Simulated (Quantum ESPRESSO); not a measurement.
GaF:

```
Ga F
1.0
     0.00000    2.57696    2.57696
     2.57696    0.00000    2.57696
     2.57696    2.57696    0.00000
Ga F
1 1
Cartesian
  1.2885 1.2885 1.2885
  0.0000 0.0000 0.0000
```

The cell was built by a generator and needn't be a form met in nature.

| Quantity | Value |
| --- | --- |
| Program | Quantum ESPRESSO 7.5 |
| Task | phonons and Raman activities |
| Functional | LDA |
| Potentials or basis | GBRV 1.5 LDA |
| Cutoff | 762 eV |
| Density cutoff | 6095 eV |
| k mesh | 4 × 4 × 4, shifted |
| Occupations | fermi-dirac, width 0.05 eV |
| Spin | no spin polarisation |
| Form of the LDA correlation | PZ81 |
| Mixing beta | 0.5 |
| Most SCF iterations | 120 |
| SCF threshold | 4e-10 Ry |

The cell and the atoms were relaxed first, to 20.02 Å³/atom (a = 3.840 Å, b = 3.840 Å, c = 3.840 Å, α = 60.00°, β = 60.00°, γ = 60.00°), and the response was taken there.

The first run showed a gap, so the response started from a second, tighter run with fixed occupations.

The run gives a transverse optical frequency of 92 cm⁻¹, an electronic dielectric constant of 4.84 and Born charges of ±1.51 e.

What are the longitudinal frequency and the static dielectric constant?

The longitudinal mode lies at 217 cm⁻¹, 125 cm⁻¹ over the transverse one, and the static constant is 26.86. The two agree with the Lyddane-Sachs-Teller relation: (217/92)² = 5.56 and 26.86/4.84 = 5.55.

Caveat: the volume moved by over 15 % at a fixed basis, so the end points are rough.

Time and hardware: the Quantum ESPRESSO run behind this (2 atoms in its input) took 10 min (wall time) on 4 MPI ranks of Arm Neoverse V2. The host was shared, so the time is rough.
